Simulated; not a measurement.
# LaS (rocksalt): exact exchange against the cheap answer (a further series), part 2 of 3

How far do hybrid functionals move LaS (rocksalt) from its cheap description, and at what price?

DFT at several levels, plane waves, PAW.

## 3. HSE06 form (fraction 0.1)

File input.yaml:

```yaml
crystal:
  lattice:
    - [0.0, 2.9210009391, 2.9210009391]
    - [2.9210009391, 0.0, 2.9210009391]
    - [2.9210009391, 2.9210009391, 0.0]
  atoms:
    - { symbol: La, position: [0.5, 0.5, 0.5] }
    - { symbol: S, position: [0.0, 0.0, 0.0] }
basis:
  ecutwfc: 420
  ecutrho_ratio: 4
kpoints:
  mp_grid: { grid: [6, 6, 6] }
hamiltonian:
  xc: { preset: hse06, exx: { coeff: 0.1, omega: 0.20787 } }
scf:
  occupations: { method: gaussian, width: 0.05 }
  n_extra_bands: 9
output:
  forces: true
  stress: true
  eigenvalues: true
  populations: true
  hubbard: { sites: [{ species: La, l: f }] }
  dos: { projected: true, de: 0.02 }
```

The run is started by

```bash
> dft run input.yaml --threads 4 --pin off --max-ram 6144MiB --backend cpu --events-out ev --progress --plain --runs-dir out
```

The log of the run:

```text
Warning: output.stress: scf.convergence.dr2_threshold = 1e-7 eV (the SCF's general default) is looser than the 2e-10 eV advised for a printed stress (1e-10 eV for each atom of the cell: 2). What an SCF threshold leaves in a stress goes as its square root, and in the free energy as the threshold itself, and one threshold admits the most on a small cell: of the crystals measured, under no hybrid functional and no lock of the moments, on runs that ended without the residual-converged pass, on stresses that held no estimate of that error, the worst erred by over 100 MPa in a component at 1e-7 eV an atom and by under 5 at 1e-10. Set scf.convergence.dr2_threshold to 2e-10 eV or tighter. The threshold is an SCF's pass mark: one that does not reach it within its budget of iterations ends unconverged, or closes short of it on a stop that the run arms, and scf.convergence.dr2_threshold's page says what that costs each kind of run
Warning: output.stress: scf.exx.energy_threshold = 1e-6 eV is looser than the 2e-8 eV advised for a stress under a hybrid functional (1e-8 eV for each atom of the cell: 2). Every SCF of the exchange loop can meet its threshold on dr2 while the loop round them stops early: no threshold on dr2 bounds what that leaves in the stress. Set scf.exx.energy_threshold to 2e-8 eV or tighter. The threshold is the loop's pass mark: a loop that does not reach it within its budget of cycles ends unconverged, and scf.exx.energy_threshold's page has the law
Warning: RAYON_NUM_THREADS=4 ignored (pool sized by the plan → 4); use --threads N
La: projections on atomic orbitals take those of the free atom [Kr 4d10] 4f0 5s2 5p6 5d1 6s2, of charge +0.00 (hamiltonian.pseudopotentials.projection_atoms); the dataset's partial waves leave at most 1.9e-5 of an orbital's norm unspanned inside its sphere
scf.n_extra_bands = 9 over 9 filled bands (N_el = 17.0): the run solves 18 bands
Engine: dft, aarch64-unknown-linux-gnu
Pseudopotentials: kind: paw
Pseudopotential: La, paw, valence charge 11, recommended cutoff 420 eV (normal), La.paw
Pseudopotential: S, paw, valence charge 6, recommended cutoff 420 eV (normal), S.paw
Functional definition: unnamed
  parameter a_1 = 0.1
  parameter omega_1 = 0.20787/angstrom
  exchange = pbe_x + (-a_1)*pbe_x_sr(omega_1) + a_1*exact_x_sr(omega_1)
  correlation = pbe_c
Crystal: 2 atoms, lattice volume = 49.845 Å³
Basis set: ecut = 420 eV, 941 PW (Γ), exchange–correlation on 60×60×60 points (8 copies of the dense FFT grid, shifted against one another)
Bands: 18, of which v1, the nominal top of the filled ones, is band 9 counted from 1 (8 counted from 0)
Symmetry: 48 space group operations
Space group: Fm-3m (ITA 225), of the structure as read, at distance tolerance 3.7e-5 Å
k-points: 16 of 216
Non-local potential: La, projectors of the file, l = 0: 3, l = 1: 2, l = 2: 2, l = 3: 3
Non-local potential: S, projectors of the file, l = 0: 2, l = 1: 2, l = 2: 2
PAW form: soft (Blöchl's): semilocal exchange-correlation on the pseudo side does not see the compensation charge
PAW frozen core: La, regenerated for the run's functional, and the local potential with it (the file was generated under x = pbe(κ = 0.804, μ = 0.2195149727645171), c = pbe(β = 0.06672455060314922))
PAW frozen core: S, regenerated for the run's functional, and the local potential with it (the file was generated under x = pbe(κ = 0.804, μ = 0.2195149727645171), c = pbe(β = 0.06672455060314922))
PAW one-centre angular grid: La, 590 points (default); XC on 64 Gauss nodes
PAW one-centre angular grid: S, 110 points (default); XC on 64 Gauss nodes
Initial density: superposition of atomic densities (neutral atoms: chi_scale 0, normalization atom), corrected by the library's trained network
Initial wavefunctions: pseudopotential atomic-orbital guess
Functional: x = pbe(κ = 0.804, μ = 0.2195149727645171), c = pbe(β = 0.06672455060314922), warm-up for x = pbe(κ = 0.804, μ = 0.2195149727645171) + 0.1 (exact − pbe) at short range (hse, ω = 0.20787 Å⁻¹), c = pbe(β = 0.06672455060314922)
SCF iter   1: F=—  HF=-7156.518517 eV  |F-HF|=—  |Δ(HF+E_count)|=         —  Δρ=1.38e-3  dr2=7.45e-4  ethr=1.77e-3  ⟨swp⟩=6.0  Hψ=1296  notcnv=0
preconditioner: auto → none  [insulator: Δε(μ)=0.466 eV  Ē_g=12.381 eV  σ=0.050 eV  W_gap=0.52  n_scr=14 (ndim 8)  ℏωp=20.4 eV  f_vac=0.000  D(μ)=2.14/eV (n_scr^D=14)]
SCF iter   2: F=—  HF=-7156.519116 eV  |F-HF|=—  |Δ(HF+E_count)|=   5.99e-4  Δρ=5.94e-4  dr2=1.24e-4  ethr=4.38e-6  ⟨swp⟩=4.7  Hψ=896  notcnv=0
SCF iter   3: F=—  HF=-7156.519189 eV  |F-HF|=—  |Δ(HF+E_count)|=   7.23e-5  Δρ=2.65e-4  dr2=1.85e-5  ethr=7.32e-7  ⟨swp⟩=3.4  Hψ=510  notcnv=0
iter 4 solved again at ethr=1.04e-8 eV; its pass at ethr=1.09e-7 eV (dr2=1.77e-6 eV) is discarded
SCF iter   4: F=—  HF=-7156.519217 eV  |F-HF|=—  |Δ(HF+E_count)|=   2.83e-5  Δρ=1.00e-4  dr2=1.76e-6  ethr=1.04e-8  ⟨swp⟩=4.1  Hψ=1003  notcnv=0
SCF iter   5: F=—  HF=-7156.519223 eV  |F-HF|=—  |Δ(HF+E_count)|=   5.58e-6  Δρ=2.55e-5  dr2=4.39e-7  ethr=1.04e-8  ⟨swp⟩=3.8  Hψ=535  notcnv=0
SCF iter   6: F=—  HF=-7156.519222 eV  |F-HF|=—  |Δ(HF+E_count)|=   1.45e-7  Δρ=8.51e-6  dr2=5.19e-8  ethr=2.58e-9  ⟨swp⟩=3.1  Hψ=478  notcnv=0
SCF iter   7: F=—  HF=-7156.519222 eV  |F-HF|=—  |Δ(HF+E_count)|=   8.53e-9  Δρ=1.76e-6  dr2=2.69e-9  ethr=3.05e-10  ⟨swp⟩=4.0  Hψ=547  notcnv=0
SCF iter   8: F=-7156.519222 eV  HF=-7156.519222 eV  |F-HF|=6.18e-10  |Δ(HF+E_count)|=  6.28e-11  Δρ=9.53e-7  dr2=7.37e-10  ethr=1.58e-11  ⟨swp⟩=3.9  Hψ=544  notcnv=0
SCF 1 converged in 8 iterations: F = -7156.519222 eV  dr2 = 7.37e-10
Initial density: handed on by an earlier stage of this run
Initial wavefunctions: those handed on with the density
Functional: x = pbe(κ = 0.804, μ = 0.2195149727645171) + 0.1 (exact − pbe) at short range (hse, ω = 0.20787 Å⁻¹), c = pbe(β = 0.06672455060314922)
Exchange kernel: α = 0.1000, screened, ω = 0.2079 Å⁻¹, Wigner–Seitz truncation, v(0) = 1046.7472 eV·Å³, q-mesh 6×6×6, nearest image of the exchange supercell L = 24.79 Å, pair-density grid 15×15×15, without the augmentation charges, whose exchange is taken in its separable form by FFT convolution over the k-point mesh (sized by the pseudopotential files, 24×24×24 at the most), smooth part of the exact exchange by density-matrix convolution
Frozen-core exchange: fock
iter 1 solved again at ethr=8.15e-5 eV; its pass at ethr=1.00e-1 eV (dr2=1.39e-2 eV) is discarded
SCF iter   1: F=—  HF=-7158.595199 eV  |F-HF|=—  |Δ(HF+E_count)|=         —  Δρ=4.60e-3  dr2=1.82e-2  ethr=8.15e-5  ⟨swp⟩=6.3  Hψ=1619  notcnv=0
preconditioner: auto → Kerker (q_TF=auto, 2.280 Å⁻¹)  [metal: Δε(μ)=0.009 eV  Ē_g=13.516 eV  σ=0.050 eV  W_gap=0.10  n_scr=14 (ndim 8)  ℏωp=20.4 eV  f_vac=0.000  D(μ)=2.14/eV (n_scr^D=14)]
SCF iter   2: F=—  HF=-7158.589547 eV  |F-HF|=—  |Δ(HF+E_count)|=   5.65e-3  Δρ=2.20e-3  dr2=5.71e-3  ethr=8.15e-5  ⟨swp⟩=4.3  Hψ=753  notcnv=0
SCF iter   3: F=—  HF=-7158.587863 eV  |F-HF|=—  |Δ(HF+E_count)|=   1.68e-3  Δρ=5.10e-4  dr2=1.48e-4  ethr=2.39e-5  ⟨swp⟩=4.3  Hψ=879  notcnv=0
SCF iter   4: F=—  HF=-7158.588533 eV  |F-HF|=—  |Δ(HF+E_count)|=   6.69e-4  Δρ=1.92e-4  dr2=3.67e-5  ethr=7.14e-7  ⟨swp⟩=4.0  Hψ=735  notcnv=0
SCF iter   5: F=—  HF=-7158.588521 eV  |F-HF|=—  |Δ(HF+E_count)|=   1.18e-5  Δρ=4.22e-5  dr2=1.44e-6  ethr=2.14e-7  ⟨swp⟩=3.4  Hψ=522  notcnv=0
SCF iter   6: F=-7158.588521 eV  HF=-7158.588521 eV  |F-HF|=1.83e-7  |Δ(HF+E_count)|=   6.64e-7  Δρ=1.55e-5  dr2=3.43e-7  ethr=6.61e-9  ⟨swp⟩=4.6  Hψ=812  notcnv=0
SCF 2 stopped early in 6 iterations: F = -7158.588521 eV  dr2 = 3.43e-7
hybrid outer 1: dexx = +6.734e-4 eV, tail = 1.17e-6 eV
Exchange kernel: α = 0.1000, screened, ω = 0.2079 Å⁻¹, Wigner–Seitz truncation, v(0) = 1046.7472 eV·Å³, q-mesh 6×6×6, nearest image of the exchange supercell L = 24.79 Å, pair-density grid 15×15×15, without the augmentation charges, whose exchange is taken in its separable form by FFT convolution over the k-point mesh (sized by the pseudopotential files, 24×24×24 at the most), smooth part of the exact exchange by density-matrix convolution
Frozen-core exchange: fock
SCF iter   1: F=—  HF=-7158.588508 eV  |F-HF|=—  |Δ(HF+E_count)|=         —  Δρ=7.59e-6  dr2=1.88e-8  ethr=3.46e-8  ⟨swp⟩=6.4  Hψ=972  notcnv=0
preconditioner: auto → Kerker (q_TF=auto, 2.280 Å⁻¹)  [metal: Δε(μ)=0.015 eV  Ē_g=13.369 eV  σ=0.050 eV  W_gap=0.17  n_scr=14 (ndim 8)  ℏωp=20.4 eV  f_vac=0.000  D(μ)=2.16/eV (n_scr^D=14)]
SCF iter   2: F=-7158.588508 eV  HF=-7158.588508 eV  |F-HF|=2.32e-9  |Δ(HF+E_count)|=   1.94e-9  Δρ=3.78e-6  dr2=4.98e-9  ethr=1.03e-10  ⟨swp⟩=4.0  Hψ=572  notcnv=0
SCF 3 converged in 2 iterations: F = -7158.588508 eV  dr2 = 4.98e-9
  Residual-converged pass: ⟨swp⟩=3.5  Hψ=558  notcnv=0  max |occ|·‖R‖ = 2.3e-6 eV (tolerance 2.4e-6 eV)  dr2=4.96e-9  dr2_onsite=9.98e-10  max |Δocc| = 1.4e-10
hybrid outer 2: dexx = +1.238e-8 eV, tail = 1.19e-8 eV, Δε = 8.53e-4 eV (about 1.22e-4 eV left of the loop's levels)
hybrid SCF converged: 2 outer / 8 inner (+8 warm-up), last move |dexx| = 1.24e-8 eV, tail = 1.19e-8 eV
Stability not checked: this state was not tested for a lower state beside it, because the functional holds exact exchange (a hybrid, or Hartree-Fock), whose exchange loop this test does not read (fock_operator; see scf.lower_state_search)
Free energy (F): -7158.588508 eV
Frozen-core exchange: fock
Harris-Foulkes:  -7158.588508 eV  (|F-HF|=2.32e-9)
Internal energy: -7158.585806 eV  (E = F + TS)
E sigma→0 (E₀):  -7158.587157 eV
Entropy (-TS):   -0.002702 eV (-1.351 meV/atom)
Fermi energy:    12.086535 eV
--- Per-component energies (eV) ---
  E_band       = -29.091731
  E_kinetic    = 301.468702
  E_local      = -384.394434  (includes V_loc(G=0)·N_el)
  E_nonlocal   = 123.187517
  E_hartree    = 122.673050
  E_xc         = -219.852155
  E_vxc        = -218.805703  (∫ρ·V_xc dr)
  E_exx        = -13.312378  (= α·E_x^exact, valence–valence)
  E_paw        = -6023.845844  (= ΣΔE_a)
  E_vpaw       = -69.268944  (= ΣTr[D̂ρ^β])
  E_aug_tail   = 0.000002  (compensation charges beyond the density's cutoff)
  E_ewald      = -1064.405191
  E_core_change = -0.105075  (= ΣΔE_core)
  E_smearing   = -0.002702  (= −TS)
  E_closure    = 0.000000  (closes the sum)
  Σ components = -7158.588508   (vs F -7158.588508, Δ=9.09e-13)
--- Forces (eV/Å), atoms counted from 1 ---
  atom   1  La     0.00000000     0.00000000    -0.00000000
  atom   2  S     -0.00000000     0.00000000    -0.00000000
  max |Σ_I F_I| component: 9.47e-30 eV/Å
--- Stress (GPa, compression-positive) ---
        1.152725       0.000000      -0.000000
        0.000000       1.152725       0.000000
        0.000000      -0.000000       1.152725
  P = ⅓ Tr σ = 1.1527 GPa (11.527 kbar)
--- Band table (eV; the first three rows and the last of 16) ---
  k-point 0: bands = ["-22.3972", "-5.4345", "-5.4345", "-5.4345", "-2.8069", "8.3265", "8.3265", "8.3265", "12.0953", "12.0953", "12.0953", "13.1306", "13.1306", "13.5584", "13.7533", "14.6417", "14.6417", "14.6417"]
  k-point 1: bands = ["-22.3765", "-5.8709", "-5.4488", "-5.4488", "-2.3013", "7.4761", "7.8066", "7.8066", "12.0801", "12.5242", "12.5242", "13.8218", "13.8218", "14.1516", "14.5952", "14.6461", "14.6914", "14.6914"]
  k-point 2: bands = ["-22.3347", "-6.5028", "-5.4770", "-5.4770", "-1.5128", "6.2194", "7.0555", "7.0555", "12.6234", "13.4981", "13.4981", "14.3315", "14.3315", "14.4884", "14.6551", "14.8899", "14.8899", "15.0566"]
  k-point 15: bands = ["-22.2879", "-6.0695", "-5.9211", "-5.8445", "-2.2263", "7.1129", "7.7870", "7.8809", "11.2828", "13.5524", "14.2695", "14.3320", "14.3448", "14.4987", "14.5389", "14.9513", "15.4504", "15.6545"]
--- Löwdin populations: 2 sites ---
  site symbol       q [e]
     0     La     10.7563
     1      S      6.1837
  spilling = 0.003528 (of n_electrons = 17.000000)
--- Occupation matrices: 1 shell (Löwdin-built; ε = 2.00e-2, provisional) ---
  La0 f_4F: site group Oh (m-3m)
  La0 f_4F -      Tr n = 0.1062  λ = 0.009 0.009 0.009 0.012 0.022 0.022 0.022  [7× z3 0.14 (T1u 0.43) T1u(0.43)]
  Tr n, λ and their labels are of the run-group-symmetrised matrices; stabiliser: 96 of 96 elements of G0×{1,Θ} (closed), max defect 9.7e-17 at τ = 4.2e-3
```

It took 16 s on 4 threads of Arm Neoverse V1, shared host; peak memory 1.6 GiB.

In short: volume 24.923 Å³/atom, pressure 1.15 GPa, metallic.

Counts of states by energy window, in eV from the Fermi level:

| from | to | total | La 4f | S 3p | La 5d |
| --- | --- | --- | --- | --- | --- |
| -7 | -6 | 0.06 | 0.00 | 0.03 | 0.01 |
| -6 | -5 | 1.94 | 0.02 | 1.29 | 0.39 |
| -5 | -4 | 3.89 | 0.08 | 2.91 | 0.70 |
| -4 | -3 | 0.12 | 0.01 | 0.10 | 0.01 |
| -3 | -2 | 0.00 | 0.00 | 0.00 | 0.00 |
| -2 | -1 | 0.24 | 0.01 | 0.01 | 0.21 |
| -1 | 0 | 0.84 | 0.11 | 0.06 | 0.63 |
| 0 | 1 | 1.18 | 0.29 | 0.06 | 0.73 |
| 1 | 2 | 3.43 | 2.05 | 0.05 | 1.08 |

The projection uses the shells of the potentials' files: it has no valence p orbitals on La, so such weight is missing from the shares.

(Continued in part 3 of 3.)
